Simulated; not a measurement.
A relaxation of cell and atoms of YGa3N4, ordered on the wurtzite lattice (Cm) with 8 atoms a cell with the program, at the level r2SCAN. It starts from the PBE minimum.

```yaml
crystal:
  lattice:
    - [6.1506593912, -1.6844005833, -0.0271415615]
    - [6.1506593912, 1.6844005833, -0.0271415615]
    - [-2.7227404476, 0.0, 5.1742150876]
  atoms:
    - { symbol: Ga, position: [-0.0071634611, -0.0071634611, 0.3196279596] }
    - { symbol: Ga, position: [0.2533114858, 0.2533114858, 0.9150103428] }
    - { symbol: "N", position: [0.8107937593, 0.8107937593, 0.119165049] }
    - { symbol: "N", position: [0.0619716856, 0.0619716856, 0.7249838517] }
    - { symbol: Ga, position: [0.504893303, 0.504893303, 0.8429460177] }
    - { symbol: "Y", position: [0.7526480105, 0.7526480105, 0.4252311071] }
    - { symbol: "N", position: [0.3260051136, 0.3260051136, 0.6836834541] }
    - { symbol: "N", position: [0.5475401034, 0.5475401034, 0.219352218] }
kpoints:
  mp_grid: { grid: [8, 8, 4] }
hamiltonian:
  xc: r2scan
scf:
  occupations: { method: fermi_dirac, width: 0.02 }
relax:
  f_tol: 0.005
  cell: {}
```

The trajectory has 7 recorded frames, each with fractional positions and then forces in eV/Å along x, y and z. The last, and any step after a large change of cell, is solved on a basis re-selected at its cell; pressure is positive in compression.

Step 1: energy 0.0 meV/atom from step 1, largest force component 0.223 eV/Å, pressure -4.27 GPa; a = 6.377 Å, b = 6.377 Å, c = 5.847 Å, α = 116.93°, β = 116.93°, γ = 30.63°
```
Ga 0.9928 0.9928 0.3196    -0.025   0.000  -0.086
Ga 0.2533 0.2533 0.9150     0.115   0.000  -0.007
N  0.8108 0.8108 0.1192     0.140   0.000  -0.104
N  0.0620 0.0620 0.7250    -0.018   0.000   0.021
Ga 0.5049 0.5049 0.8429    -0.122   0.000  -0.008
Y  0.7526 0.7526 0.4252     0.026   0.000   0.052
N  0.3260 0.3260 0.6837     0.024   0.000   0.223
N  0.5475 0.5475 0.2194    -0.139   0.000  -0.090
```

Step 2: energy -5.1 meV/atom from step 1, largest force component 0.224 eV/Å, pressure -1.07 GPa; a = 6.326 Å, b = 6.326 Å, c = 5.808 Å, α = 116.90°, β = 116.90°, γ = 30.67°
```
Ga 0.9926 0.9926 0.3196     0.012   0.000  -0.044
Ga 0.2532 0.2532 0.9148     0.066   0.000  -0.006
N  0.8105 0.8105 0.1185     0.126   0.000  -0.122
N  0.0618 0.0618 0.7244     0.001   0.000   0.015
Ga 0.5054 0.5054 0.8434    -0.088   0.000  -0.016
Y  0.7529 0.7529 0.4257    -0.004   0.000   0.025
N  0.3264 0.3264 0.6845     0.025   0.000   0.224
N  0.5473 0.5473 0.2191    -0.137   0.000  -0.075
```

Q: How does the relaxation go on, and where does it end?

A:
Step 3: energy -5.7 meV/atom from step 1, largest force component 0.027 eV/Å, pressure +0.05 GPa; a = 6.313 Å, b = 6.313 Å, c = 5.795 Å, α = 116.90°, β = 116.90°, γ = 30.63°
```
Ga 0.9925 0.9925 0.3193     0.011   0.000  -0.018
Ga 0.2532 0.2532 0.9148     0.003   0.000   0.022
N  0.8107 0.8107 0.1174    -0.024   0.000   0.010
N  0.0619 0.0619 0.7242    -0.004   0.000   0.003
Ga 0.5054 0.5054 0.8435    -0.013   0.000  -0.007
Y  0.7529 0.7529 0.4260    -0.003   0.000  -0.016
N  0.3271 0.3271 0.6867     0.014   0.000  -0.021
N  0.5464 0.5464 0.2182     0.017   0.000   0.027
```

Step 4: energy -5.8 meV/atom from step 1, largest force component 0.009 eV/Å, pressure +0.01 GPa; a = 6.312 Å, b = 6.312 Å, c = 5.794 Å, α = 116.87°, β = 116.87°, γ = 30.64°
```
Ga 0.9925 0.9925 0.3191     0.003   0.000  -0.001
Ga 0.2532 0.2532 0.9150     0.000   0.000   0.000
N  0.8107 0.8107 0.1175     0.000   0.000  -0.001
N  0.0619 0.0619 0.7243    -0.002   0.000   0.005
Ga 0.5053 0.5053 0.8434    -0.001   0.000  -0.009
Y  0.7528 0.7528 0.4259    -0.003   0.000   0.002
N  0.3270 0.3270 0.6865     0.007   0.000   0.001
N  0.5466 0.5466 0.2184    -0.004   0.000   0.003
```

Step 5: energy -5.8 meV/atom from step 1, largest force component 0.006 eV/Å, pressure 0.00 GPa; a = 6.313 Å, b = 6.313 Å, c = 5.793 Å, α = 116.85°, β = 116.85°, γ = 30.64°
```
Ga 0.9925 0.9925 0.3191    -0.003   0.000   0.001
Ga 0.2533 0.2533 0.9151    -0.002   0.000   0.004
N  0.8107 0.8107 0.1176     0.000   0.000  -0.002
N  0.0620 0.0620 0.7243     0.000   0.000  -0.001
Ga 0.5053 0.5053 0.8432     0.000   0.000  -0.002
Y  0.7527 0.7527 0.4260     0.006   0.000  -0.004
N  0.3271 0.3271 0.6865     0.002   0.000   0.002
N  0.5465 0.5465 0.2182    -0.003   0.000   0.003
```

Step 6: energy -5.8 meV/atom from step 1, largest force component 0.001 eV/Å, pressure 0.00 GPa; a = 6.313 Å, b = 6.313 Å, c = 5.794 Å, α = 116.86°, β = 116.86°, γ = 30.64°
```
Ga 0.9925 0.9925 0.3191     0.000   0.000   0.000
Ga 0.2533 0.2533 0.9150     0.000   0.000   0.000
N  0.8106 0.8106 0.1175     0.001   0.000   0.001
N  0.0619 0.0619 0.7244     0.000   0.000   0.000
Ga 0.5053 0.5053 0.8433     0.000   0.000  -0.001
Y  0.7528 0.7528 0.4259     0.000   0.000   0.001
N  0.3271 0.3271 0.6865    -0.001   0.000   0.000
N  0.5465 0.5465 0.2184     0.000   0.000  -0.001
```

Step 7: energy -5.6 meV/atom from step 1, largest force component 0.001 eV/Å, pressure -0.01 GPa; a = 6.313 Å, b = 6.313 Å, c = 5.794 Å, α = 116.86°, β = 116.86°, γ = 30.64°
```
Ga 0.9925 0.9925 0.3191     0.000   0.000   0.000
Ga 0.2533 0.2533 0.9150     0.000   0.000   0.000
N  0.8106 0.8106 0.1175     0.001   0.000   0.001
N  0.0619 0.0619 0.7244     0.000   0.000   0.000
Ga 0.5053 0.5053 0.8433     0.000   0.000  -0.001
Y  0.7528 0.7528 0.4259     0.000   0.000   0.001
N  0.3271 0.3271 0.6865    -0.001   0.000   0.000
N  0.5465 0.5465 0.2184     0.000   0.000  -0.001
```

The walk took 6 steps and changed the volume by -2.8 %. The last SCF, on a fresh basis, lies 5.6 meV an atom below the first. Final cell: the symmetry is Cm (No. 8, monoclinic); conventional cell a = 12.177 Å, b = 3.335 Å, c = 5.794 Å, β = 117.9°, 12.99 Å³ an atom. Around Ga lie 4 N at 1.96–2.09 Å; around Ga lie 4 N at 1.92–2.06 Å; around N lie 3 Ga at 1.96–1.97 Å and 1 Y at 2.21 Å; around N lie 4 Ga at 2.04–2.09 Å; around Ga lie 4 N at 1.92–2.04 Å; around Y lie 4 N at 2.14–2.22 Å; around N lie 2 Ga at 1.92 Å and 2 Y at 2.14 Å; around N lie 3 Ga at 1.98–1.99 Å and 1 Y at 2.22 Å.

Run as `dft run input.yaml --threads 4 --pin off --max-ram 6451MiB --backend cpu --events-out ev --progress --plain --runs-dir out`. Wall time 95 s on 4 threads of Arm Neoverse V1 (shared host), load about 0.7 per core; peak host memory 0.98 GiB.

Spin-unpolarised throughout. Whether this structure exists isn't addressed.
